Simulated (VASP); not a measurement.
# MgB₂: relaxation with set parts of the cell free, by functional and free to move

MgB₂, P1 (no. 1), 3 atoms in the cell.

| Functional | Free to move | Volume (Å³/atom) | Pressure in a fresh run at the final cell (GPa) | Pressure printed at the end of the relaxation (GPa) | Ionic steps, all stages | Electronic steps, all stages |
|---|---|---|---|---|---|---|
| PBE | atoms | 9.836 | -3.59 | -3.59 | 10 | 65 |
| PBE | atoms, shape and volume | 9.620 | 0.01 | 0.01 | 10 | 64 |
| PBE | atoms and shape at fixed volume | 9.836 | -3.11 | -3.11 | 8 | 55 |
| PBE | shape alone | 9.836 | -2.89 | -2.89 | 11 | 59 |
| PBE | shape and volume | 9.633 | 0.02 | 0.02 | 11 | 61 |
| PBE | volume alone | 9.610 | 0.01 | 0.01 | 5 | 43 |
| PBE | atoms and volume | 9.598 | 0.01 | 0.01 | 11 | 63 |
| PBE | atoms and the z components of the lattice | 9.797 | -3.18 | -3.18 | 10 | 65 |
| PBE | atoms and the x and y components of the lattice | 9.633 | -0.12 | -0.12 | 11 | 66 |
| PBE | atoms and the y and z components of the lattice | 9.678 | -1.05 | -1.05 | 11 | 64 |
| r2SCAN | atoms | 9.836 | -4.95 | -4.95 | 12 | 101 |
| r2SCAN | atoms, shape and volume | 9.528 | 0.02 | 0.02 | 11 | 94 |
| r2SCAN | atoms and shape at fixed volume | 9.836 | -4.54 | -4.54 | 9 | 83 |
| r2SCAN | shape alone | 9.836 | -4.30 | -4.30 | 9 | 72 |
| r2SCAN | shape and volume | 9.544 | 0.00 | -0.01 | 13 | 86 |
| r2SCAN | volume alone | 9.529 | 0.00 | -0.01 | 7 | 66 |
| r2SCAN | atoms and volume | 9.517 | 0.00 | 0.00 | 11 | 90 |
| r2SCAN | atoms and the z components of the lattice | 9.746 | -3.99 | -3.99 | 13 | 94 |
| r2SCAN | atoms and the x and y components of the lattice | 9.598 | -0.80 | -0.80 | 10 | 91 |
| r2SCAN | atoms and the y and z components of the lattice | 9.607 | -1.46 | -1.46 | 11 | 86 |

Limits: the start was distorted on purpose (random strain, atoms moved at random), so the space group given is the start's and not the crystal's.

## Input of the first row

INCAR.step1:
```
PREC = Accurate
ENCUT = 450
EDIFF = 1E-6
ISMEAR = 1
SIGMA = 0.1
LREAL = False
LASPH = True
NELM = 100
ALGO = Normal
LWAVE = False
LCHARG = False
IBRION = 2
NSW = 80
ISIF = 2
EDIFFG = -0.01
POTIM = 0.5
ISYM = 0
KPAR = 4
```

INCAR.step3, as INCAR.step1 but for:
```
- IBRION = 2
- NSW = 80
- EDIFFG = -0.01
- POTIM = 0.5
+ NSW = 0
```

KPOINTS:
```
k-points
0
Gamma
  9 9 7
```

POSCAR.step1:
```
MgB2
1.0
    3.0956610000     -0.0074280000     -0.0031860000
   -1.5542630000      2.6995910000      0.0153180000
   -0.0036380000      0.0180990000      3.5358440000
Mg B
1 2
Direct
    0.0130840000      0.0009030000     -0.0006560000
    0.6557900000      0.3356840000      0.5008640000
    0.3311260000      0.6634120000      0.4997920000
```

POSCAR.step3:
```
MgB2
1.0
    3.0956610000     -0.0074280000     -0.0031860000
   -1.5542630000      2.6995910000      0.0153180000
   -0.0036380000      0.0180990000      3.5358440000
Mg B
1 2
Direct
    0.9997379778      0.9999392037      0.9999984524
    0.6660404408      0.3322085567      0.4999439610
    0.3342215814      0.6678512396      0.5000575867
```

Commands (each step's output is kept before the next begins):
```
cat potpaw_PBE.64/Mg/POTCAR potpaw_PBE.64/B/POTCAR > POTCAR
cp INCAR.step1 INCAR
cp POSCAR.step1 POSCAR
mpirun -np 4 vasp_std > vasp.out
cp CONTCAR POSCAR
mpirun -np 4 vasp_std > vasp.out
# POSCAR: the CONTCAR of the step before
cp INCAR.step3 INCAR
cp POSCAR.step3 POSCAR
mpirun -np 4 vasp_std > vasp.out
```

Changes of the last row against the first:
```
(step 1)
- ISIF = 2
+ METAGGA = R2SCAN
+ LMIXTAU = True
+ ISIF = 3
+ LATTICE_CONSTRAINTS = .FALSE. .TRUE. .TRUE.
(step 2)
- ISIF = 2
+ METAGGA = R2SCAN
+ LMIXTAU = True
+ ISIF = 3
+ LATTICE_CONSTRAINTS = .FALSE. .TRUE. .TRUE.
(step 3)
+ METAGGA = R2SCAN
+ LMIXTAU = True
```

VASP 6.6.1 took 69 s on 4 cores (Intel Xeon Platinum 8259CL @ 2.50GHz (Skylake/Cascade Lake)), a shared host.
